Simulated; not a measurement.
# Sb, bcc: geometry optimisation

Method: DFT, revPBE, plane waves (420 eV) with PAW, scalar-relativistic. The PAW files were generated under PBE, with cores re-solved for the functional.

k-point mesh 12×12×12, Fermi-Dirac smearing 0.1 eV, no spin polarisation. Cell and atoms relax.

Starting structure:

```yaml
crystal:
  lattice:
    - [-1.8941349331, 1.8941349331, 1.8941349331]
    - [1.8941349331, -1.8941349331, 1.8941349331]
    - [1.8941349331, 1.8941349331, -1.8941349331]
  atoms:
    - { symbol: Sb, position: [0.0, 0.0, 0.0] }
hamiltonian:
  xc: revpbe
  pseudopotentials:
    kind: paw
    paw:
      Sb: "pseudopotentials/Sb.paw"
basis:
  ecutwfc: 420
  fft_grid_basis: typed
kpoints:
  mp_grid: { grid: [12, 12, 12], shift: [0, 0, 0] }
magnetization:
  spin_polarized: false
scf:
  occupations: { method: fermi_dirac, width: 0.1 }
relax:
  max_steps: 60
  f_tol: 0.01
  cell: {}
```

Question: The pressure at the start is 1.1 GPa. By how much does the volume change?

Answer: From 27.18 to 27.69 Å³ per atom, 1.9 %. The final cell has a = 3.812 Å.

Question: How much energy does the relaxation gain?

Answer: 1.7 meV per atom.

Cost: the revPBE relaxation behind this needed 1.4 s on 2 threads (processor not recorded). The program was a development build.
